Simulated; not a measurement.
# LaHg2 (AlB2 type): zero-pressure volume and bulk modulus with RPBE

The task here is to estimate one member of a computed series from the others.

Program: an electronic-structure code. Level of theory: DFT RPBE, scalar-relativistic, plane waves, PAW. These are calculated values, not measurements.

2 further runs of the same task are left out: 1 that didn't finish, 1 set aside as unsound or not needed.

### The starting structure

It takes space group P6/mmm (No. 191, hexagonal). Conventional cell: a = 5.052 Å, b = 5.052 Å, c = 3.506 Å, α = 90.00°, β = 90.00°, γ = 120.00°. La (site symmetry 6/mmm) is surrounded by 12 Hg at 3.40 Å and 2 La at 3.51 Å. Around Hg (site symmetry -6m2) lie 3 Hg at 2.92 Å.

As a file:

```
CELL_PARAMETERS angstrom
5.05174 0.00000 0.00000
-2.52587 4.37494 0.00000
0.00000 0.00000 3.50616
ATOMIC_POSITIONS crystal
La 0.00000 0.00000 0.00000
Hg 0.33333 0.66667 0.50000
Hg 0.66667 0.33333 0.50000
```

At PBE, an earlier run found 2.12 GPa for this cell of 25.830 Å³/atom (8×8×6 mesh), a metal on this mesh.

The first run:

Contents of input.yaml:

```yaml
crystal:
  lattice:
    - [5.0517408414, 0.0, 0.0]
    - [-2.5258704207, 4.374935902, 0.0]
    - [0.0, 0.0, 3.5061558946]
  atoms:
    - { symbol: La, position: [0.0, 0.0, 0.0] }
    - { symbol: Hg, position: [0.3333333333, 0.6666666667, 0.5] }
    - { symbol: Hg, position: [0.6666666667, 0.3333333333, 0.5] }
basis:
  ecutwfc: 420
  ecutrho_ratio: 4
kpoints:
  mp_grid: { grid: [8, 8, 6] }
hamiltonian:
  xc: rpbe
scf:
  occupations: { method: gaussian, width: 0.05 }
output:
  forces: true
  stress: true
  eigenvalues: true
relax:
  f_tol: 0.02
  max_steps: 40
  cell: { stress_tol: 0.2, fix: [volume] }
```

On the command line:

```
> dft run input.yaml --threads 4 --pin off --max-ram 6144MiB --backend cpu --events-out ev --progress --plain --runs-dir out
```

Among the steps run: At the given cell; Stepping to 26.472 Å³/atom; Stepping to 29.341 Å³/atom; Stepping to 28.250 Å³/atom; Stepping to 28.339 Å³/atom; Stepping to 28.280 Å³/atom; Stepping to 28.181 Å³/atom; Volume × 0.98 of the new zero; Volume × 1.02 of the new zero; Volume × 0.96 of the new zero; Volume × 1.04 of the new zero.

One table of the session follows, with a row left open; its other results are not shown here.

It belongs to the step «Energy and pressure against volume». 

```
volume (Å³/atom)  energy (meV/atom)  pressure (GPa)
          27.053               5.58            1.80
          27.617                  ?               ?
          28.181               0.00            0.00
          28.744               1.39           -0.71
          29.308               4.76           -1.33
```

**Question.** Estimate the row for volume (Å³/atom) = 27.617.

Worked estimate for «energy (meV/atom)». A straight line through the neighbours (27.053, 5.58) and (28.181, 0.00) gives 5.58 + (0.00 − 5.58) × (27.617 − 27.053) / (28.181 − 27.053) = 2.79; a parabola fitted to 3 rows on both sides gives 1.40.

**Answer.** energy (meV/atom): 1.10; pressure (GPa): 0.79. In «energy (meV/atom)» the line misses by +1.69 and the parabola by +0.30.

Wall times with 3 atoms in the input, where recorded: RPBE fixed-volume relaxation (11 runs), 5.9 to 16 s each; PBE fixed-volume relaxation, 29 s. They ran on 4 threads of Arm Neoverse N1. The times give a sense of scale, and aren't a controlled comparison. The hosts were shared, and the program was a development build.
